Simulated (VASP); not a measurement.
The system is CuS.

```
Cu S
1.0
     3.43555    0.00000    0.00000
    -1.71777    2.97527    0.00000
     0.00000    0.00000    6.70585
Cu S
2 2
Cartesian
  0.0000 0.0000 0.0000
  0.0000 0.0000 3.3529
  1.7178 0.9918 1.6765
  1.7178 0.9918 5.0294
```

Measurements of this composition are mostly on another form, of space group No. 194.

Base run:

| Quantity | Value |
| --- | --- |
| Program | VASP 6.6.1 |
| Functional | PBEsol |
| Potentials or basis | VASP PAW PBE potentials, release 64 (Cu, S) |
| Cutoff | 520 eV |
| k mesh | 6 × 6 × 3 |
| Occupations | gaussian, width 0.05 eV |
| Spin | collinear spin, twin_end start |
| Starting moments | [0.03, 0.03, 0.09, 0.09] μB |
| Hubbard terms | Cu d U = 7.0 eV |

Its results: band gap on the k mesh none (metal or under the smearing width); pressure -13.0 GPa; net moment 0.20 μB per cell.

Problem. The run is repeated on the same cell with these changes: spin from collinear spin, twin_end start to collinear spin, zero start; moments at the start from [0.03, 0.03, 0.09, 0.09] to [0.0, 0.0, 0.0, 0.0]. What comes out?

Solution. Band gap on the k mesh none (metal or under the smearing width); pressure -13.1 GPa; net moment -0.01 μB per cell.

Caveats: the PAW data sets were made with another functional, which shifts forces and pressure a little.

Not every run made on this cell is shown here.

Of two timed runs behind this (PBEsol+U single point; inputs of 4 atoms), the shorter took 65 s of wall time and the longer 67 s, on one MPI rank of Intel Xeon Platinum 8488C (Sapphire Rapids). Launch command: `mpirun -np 1 vasp_std > vasp.out`. The hosts were shared, so the times are rough.
